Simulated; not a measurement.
## Si₅F: competing structures

Method: DFT PBE, scalar-relativistic, plane waves, PAW. Settings: cutoff 420 eV, Γ-centred meshes spaced at most about 0.3 Å⁻¹, and about 0.25 Å⁻¹ or finer for metals (2π included), Gaussian smearing. No spin polarisation.

Energies over the elements count from the elements' standard structures at the same level (F₂ as a molecule), with no fitted energy shifts.

Temperature and zero-point effects are left out. The comparison covers the computed candidates alone. Weakly bound directions are ill-defined at this level, which has no dispersion term (Cmm2, P-6m2, P6/mmm at 22.9 Å³/atom), and this can change margins and order among such cells.

Invented guesses were relaxed alike, and ends that match in structure were merged. ΔE counts from the first row. Coordination counts Si atoms around F (those within 1.25 times the shortest such distance or 1.15 times the sum of covalent radii; a plus sign parts nearer from farther groups; the shortest distance is added where it is long for a bond). The ends were matched against large subsets of the Crystallography Open Database and the Materials Project, so a missing match doesn't prove that a structure is unreported.

| # | reached from | type and space group | atoms | Å³/atom | coordination | ΔE (meV/atom) | gap on mesh (eV) | in databases |
| --- | --- | --- | --- | --- | --- | --- | --- | --- |
| 1 | a relaxed cell, shaken at random and relaxed again | Cmm2 (No. 35) | 6 | 20.5 | F 1 | 0 | 0.00 | no match |
| 2 | random cell | P6/mmm (No. 191) | 6 | 14.1 | F 14 from 2.6 Å | 198 | 0.00 | no match |
| 3 | Li5Mg type (P-6m2) | P-6m2 (No. 187) | 6 | 13.7 | F 6 from 2.5 Å | 286 | 0.00 | no match |
| 4 | DyNi5 type (P6/mmm) | P6/mmm (No. 191) | 6 | 15.4 | F 6+12 from 2.8 Å | 297 | 0.00 | no match |
| 5 | MgCd5 type (P-62m) | P-62m (No. 189) | 6 | 14.2 | F 12 from 2.7 Å | 315 | 0.00 | no match |
| 6 | TmCu5 type (F-43m) | F-43m (No. 216) | 6 | 15.1 | F 16 from 3.0 Å | 411 | 0.00 | no match |
| 7 | random cell | P6/mmm (No. 191) | 6 | 22.9 | F 2+6 from 2.2 Å | 1071 | 0.00 | no match |

The lowest: Space group Cmm2 (No. 35), orthorhombic, a = 4.425 Å, b = 7.274 Å, c = 7.632 Å. Si on a site of symmetry m has 7 Si at 2.37–2.59 Å; Si on a second site of symmetry m is surrounded by 4 Si at 2.37–2.50 Å; Si on a site of symmetry mm2 is surrounded by 1 F at 1.64 Å and 6 Si at 2.47–2.59 Å; around F lies 1 Si at 1.64 Å. Its energy over the elements is −0.18 eV/atom. It lies below the elements, which doesn't yet make it stable against other compounds or structures. An observed structure of this formula, if there is one, may be missing.

```cif
data_structure
_symmetry_space_group_name_H-M 'P 1'
_symmetry_Int_Tables_number 1
_cell_length_a 4.2573
_cell_length_b 4.2573
_cell_length_c 7.6319
_cell_angle_alpha 90.000
_cell_angle_beta 90.000
_cell_angle_gamma 117.371
_cell_volume 122.84
loop_
_atom_site_label
_atom_site_type_symbol
_atom_site_fract_x
_atom_site_fract_y
_atom_site_fract_z
_atom_site_occupancy
Si1 Si 0.66849 0.33151 0.12867 1
Si2 Si 0.67019 0.32981 0.81779 1
Si3 Si 0.32981 0.67019 0.81779 1
Si4 Si 0.33151 0.66849 0.12867 1
Si5 Si 0.00000 0.00000 0.20100 1
F1 F 0.00000 0.00000 0.41570 1
```

The second: Space group P6/mmm (No. 191), hexagonal, a = 4.352 Å, c = 5.149 Å. Si on a site of symmetry 3m is surrounded by 5 Si at 2.49–2.66 Å, 3 F at 2.80 Å and 3 Si at 2.84 Å; around Si on a site of symmetry 6/mmm lie 2 F at 2.57 Å and 12 Si at 2.84 Å; F has 2 Si at 2.57 Å and 12 Si at 2.80 Å (long contacts). Counting Si atoms around F, the first has F 1 and the second has F 14 from 2.6 Å. The first holds Si–Si nets (shortest 2.37 Å); the second holds Si–Si bonds in all directions (shortest 2.49 Å). Shaken at random and relaxed again, row 2 falls into row 1, 198 meV/atom lower, so it is a saddle point or a shallow minimum. Cells without such a test can be saddle points.

```xyz
6
Lattice="4.3516 0.0000 0.0000 -2.1758 3.7686 0.0000 0.0000 0.0000 5.1485" Properties=species:S:1:pos:R:3 pbc="T T T"
Si    0.0000    2.5124    3.8181
Si    0.0000    2.5124    1.3304
Si    2.1758    1.2562    1.3304
Si    2.1758    1.2562    3.8181
Si    0.0000    0.0000    0.0000
F     0.0000    0.0000    2.5743
```

Some types were kept out of the candidates beforehand, so the set may lack a known form.
